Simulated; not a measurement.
# 4 guesses for MgBeS3 and where they end

The calculation used DFT PBE, scalar-relativistic, plane waves, PAW. All cells share a 420 eV cutoff and Γ-centred k meshes spaced at most about 0.3 Å⁻¹ (about 0.25 or finer for metals, 2π included). No spin polarisation in the final relaxations.

Each guess was relaxed in cell and atoms at zero pressure, within the symmetry of its start. These are static total energies at zero pressure. Coordination counts S atoms around Be and Mg (those within 1.25 times the shortest such distance or 1.15 times the sum of covalent radii; a plus sign parts nearer from farther groups; the shortest distance is added where it exceeds 1.18 times the sum of covalent radii).

```tsv
guess	made from	start group	V start (Å³/atom)	end group	V end (Å³/atom)	coordination at the end	gap on mesh (eV)	E over the lowest end (meV/atom)
1	random cell	Cmmm	20.5	Cmmm	23.6	Mg 2, Be 2	0	147
2	FeBiO3 type	R-3m	16.9	R-3m	17.1	Mg 6+6, Be 6	0	0
3	RbCuBr3 type	Pm-3m	16.3	?	?	?	?	?
4	CsIO3 type	Pm-3m	15.4	Pm-3m (cubic perovskite)	21.4	Mg 6, Be 12 from 3.4 Å	0	867
```

Guess 3 as it starts:

Space group Pm-3m (No. 221). a = 4.339 Å, b = 4.339 Å, c = 4.339 Å, α = 90.00°, β = 90.00°, γ = 90.00°
```
atom  site  symmetry       x       y       z
  Mg    1b      m-3m  0.5000  0.5000  0.5000
  Be    1a      m-3m  0.0000  0.0000  0.0000
   S    3d    4/mm.m  0.5000  0.0000  0.0000
```

**Question.** Fill in the missing row: what does this guess relax into, and where does it rank?

**Answer.** It ends in the cubic perovskite type, space group Pm-3m (No. 221), with a = 4.392 Å, 16.9 Å³/atom and no gap. It lies 89 meV/atom over the lowest end, above guess 2 and below guess 1. Counting S atoms around Be and Mg, this end has Mg 12 from 3.1 Å, Be 6 and the lowest (guess 2) has Mg 6+6, Be 6.

```cif
data_structure
_symmetry_space_group_name_H-M 'Pm-3m'
_symmetry_Int_Tables_number 221
_cell_length_a 4.3921
_cell_length_b 4.3921
_cell_length_c 4.3921
_cell_angle_alpha 90.000
_cell_angle_beta 90.000
_cell_angle_gamma 90.000
_cell_volume 84.73
loop_
_atom_site_label
_atom_site_type_symbol
_atom_site_symmetry_multiplicity
_atom_site_Wyckoff_symbol
_atom_site_fract_x
_atom_site_fract_y
_atom_site_fract_z
_atom_site_occupancy
Mg1 Mg 1 b 0.50000 0.50000 0.50000 1
Be1 Be 1 a 0.00000 0.00000 0.00000 1
S1 S 3 d 0.50000 0.00000 0.00000 1
```

Energies over the elements count from the elements' standard structures at the same level, with no fitted energy shifts.

**Question.** Is the lowest end bound against the elements?

**Answer.** Yes: its formation energy is −0.17 eV/atom. It lies below the elements, which doesn't yet make it stable against other compounds or structures.

Weakly bound directions are ill-defined at this level, which has no dispersion term (Cmmm), and this can change margins and order among such cells. A magnetic state wasn't ruled out in cells without spin, among them Pm-3m at 16.9 Å³/atom, Pm-3m at 21.4 Å³/atom. The reference form of S is held partly by dispersion forces, which this level lacks. Cells relaxed within their symmetry can be saddle points. A lower structure may well exist outside this small set. Some candidate types were left out of the draw beforehand, so a known form may be missing.

Run times: 4 of the runs behind this (PBE cell relaxation; inputs of 5 atoms) took 7.5 s to 3.1 min of wall time each, on one thread of Arm Neoverse V2. Launch command: `dft run input.yaml --threads 1 --pin off --max-ram 2560MiB --backend cpu --events-out ev --progress --plain --runs-dir out`. The hosts were shared with other jobs. The program was a development build.
